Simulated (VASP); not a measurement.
CuI, 8 atoms in the cell. The structure is hexagonal, space group P6_3mc (No. 186). The conventional cell has a = 4.294 Å, b = 4.294 Å, c = 14.067 Å, α = 90.00°, β = 90.00°, γ = 120.00°. Around Cu (site symmetry 3m) lie 4 I at 2.63 to 2.64 Å. Cu (site symmetry 3m) is surrounded by 4 I at 2.63 Å. I (site symmetry 3m) is surrounded by 4 Cu at 2.63 to 2.64 Å. Around I (site symmetry 3m) lie 4 Cu at 2.63 Å. The cell was built by a generator and needn't be a form met in nature.

- Program: VASP 6.6.1
- Task: single point
- Functional: PBE
- Potentials or basis: VASP PAW PBE potentials, release 64 (Cu, I)
- Cutoff: 520 eV
- k mesh: 9 × 9 × 2
- Occupations: gaussian, width 0.02 eV
- Spin: no spin polarisation
- Dipole correction: no
- Further INCAR settings: ALGO = Fast; EDIFF = 1e-06; NBANDS = 46

Potentials or basis: VASP PAW PBE potentials, release 64 (Cu, I).

Launch:

```console
$ cat potpaw_PBE.64/Cu/POTCAR potpaw_PBE.64/I/POTCAR > POTCAR
$ mpirun -np 1 vasp_std > vasp.out
```

Hardware: 1 thread of Intel(R) Xeon(R) Platinum 8375C CPU @ 2.90GHz (Ice Lake) (shared host).

Task: How long does it take, and how much memory?

Result: It took 3.2 min on 1 thread of Intel(R) Xeon(R) Platinum 8375C CPU @ 2.90GHz (Ice Lake), with other jobs on the host, peak memory 0.43 GiB. Counts: scf iterations 15, k points 24.
